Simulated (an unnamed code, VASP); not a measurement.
# One calculation of TiCo, two programs

INCAR

```
SYSTEM = TiCo
  ALGO = Normal
  EDIFF = 1E-7
  ENCUT = 520
  GGA = PS
  ISIF = 2
  ISMEAR = -1
  LASPH = .TRUE.
  LCHARG = .TRUE.
  LELF = .TRUE.
  LREAL = .FALSE.
  LVHAR = .TRUE.
  LWAVE = .FALSE.
  NBANDS = 18
  NELM = 60
  PREC = Accurate
  SIGMA = 0.108
```

File KPOINTS:

```
k-points
0
G
  12 12 12
  0 0 0
```

POSCAR

```
TiCo
1.0
    2.8936700000      0.0000000000      0.0000000000
    0.0000000000      2.8936700000      0.0000000000
    0.0000000000      0.0000000000      2.8936700000
Ti Co
1 1
Direct
    0.0000000000      0.0000000000      0.0000000000
    0.5000000000      0.5000000000      0.5000000000
```

Input for the unnamed code:

```yaml
crystal:
  lattice:
    - [2.89367, 0.0, 0.0]
    - [0.0, 2.89367, 0.0]
    - [0.0, 0.0, 2.89367]
  atoms:
    - { symbol: Ti, position: [0.0, 0.0, 0.0] }
    - { symbol: Co, position: [0.5, 0.5, 0.5] }
  symmetry: { tolerance: 0.0003 }
kpoints:
  mp_grid: { grid: [12, 12, 12], shift: [0, 0, 0] }
  band_path:
    path:
      - [0.0, 0.0, 0.0]
      - [0.0, 0.5, 0.0]
      - [0.5, 0.5, 0.0]
      - [0.0, 0.0, 0.0]
      - [0.5, 0.5, 0.5]
      - [0.0, 0.5, 0.0]
      - [0.5, 0.5, 0.5]
      - [0.5, 0.5, 0.0]
    npoints: 8
magnetization:
  spin_polarized: false
scf:
  occupations: { method: fermi_dirac, width: 0.108 }
  lower_state_search: "off"
  max_iter: 200
hamiltonian:
  pseudopotentials: { kind: paw }
  xc: pbesol
basis:
  ecutwfc: 420
  fft_grid_basis: typed
output:
  forces: true
  stress: true
  eigenvalues: true
  bader: true
  populations: true
  elf: true
  write_potential: true
  volumetric_format: npy
  dos:
    e_range: [-12, 8]
    de: 0.05
    projected: { site_lists: { Co: [Co], Ti: [Ti] } }
checkpoint:
  read: saved_state
```

The cell was built by a generator and needn't be a form met in nature.

Alike in both runs: task single point; functional PBEsol; k mesh 12 × 12 × 12; occupations fermi-dirac, width 0.108 eV; no spin polarisation.

|  | VASP | unnamed code |
| --- | --- | --- |
| version | VASP 6.6.1 | unnamed code |
| potentials or method | VASP PAW PBE potentials, release 64 (Ti_sv, Co) | PAW plane waves |
| plane-wave cutoff (eV) | 520 | 420 |
| valence electrons in the cell | 21 | 29 |

```tsv
	VASP	unnamed code	unnamed code less VASP
pressure (GPa)	8.2	8.8	+0.60
```

The two sets of potentials don't hold the same shells in valence.

Caveats: the PAW data sets were made with another functional, which shifts forces and pressure a little (VASP). Spin polarisation is off, so any magnetic state and its effect on volume and gap are missing.
